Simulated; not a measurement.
Structure optimisation: lutetium, diamond

The calculation used DFT, revPBE, plane waves (420 eV) with PAW, scalar-relativistic. The PAW files were generated under PBE, with cores re-solved for the functional.

k-point mesh 8×8×8, Fermi-Dirac smearing 0.1 eV, no spin polarisation. Cell and atoms relax.

Starting structure:

```yaml
crystal:
  lattice:
    - [0.0, 3.4148174924, 3.4148174924]
    - [3.4148174924, 0.0, 3.4148174924]
    - [3.4148174924, 3.4148174924, 0.0]
  atoms:
    - { symbol: Lu, position: [0.125, 0.125, 0.125] }
    - { symbol: Lu, position: [0.875, 0.875, 0.875] }
hamiltonian:
  xc: revpbe
  pseudopotentials:
    kind: paw
    paw:
      Lu: "pseudopotentials/Lu.paw"
basis:
  ecutwfc: 420
  fft_grid_basis: typed
kpoints:
  mp_grid: { grid: [8, 8, 8], shift: [0, 0, 0] }
magnetization:
  spin_polarized: false
scf:
  occupations: { method: fermi_dirac, width: 0.1 }
relax:
  max_steps: 60
  f_tol: 0.01
  cell: {}
```

**Question.** What cell does the relaxation end in?

**Answer.** Fd-3m with a = 7.521 Å; 53.18 Å³ per atom against 39.82 at the start (33.6 %).

**Question.** How much energy does the relaxation gain?

**Answer.** 156.4 meV per atom.

Path of the relaxation (the plane waves are chosen anew near the end, which can shift the energy a little):

| step | E − E(final) (meV/atom) | V (Å³/atom) | P (GPa) | max force (eV/Å) |
| --- | --- | --- | --- | --- |
| 0 | 156.35 | 39.820 | 3.97 | 0.000 |
| 1 | 43.88 | 46.028 | 1.94 | 0.000 |
| 2 | 3.91 | 52.745 | 0.10 | 0.000 |
| 3 | 3.83 | 53.182 | 0.00 | 0.000 |
| 4 | 0.00 | 53.182 | 0.04 | 0.000 |

Run time: the revPBE relaxation behind this (2 atoms in its input) took 6.8 s of wall time on 2 threads (processor not recorded). The program was a development build.
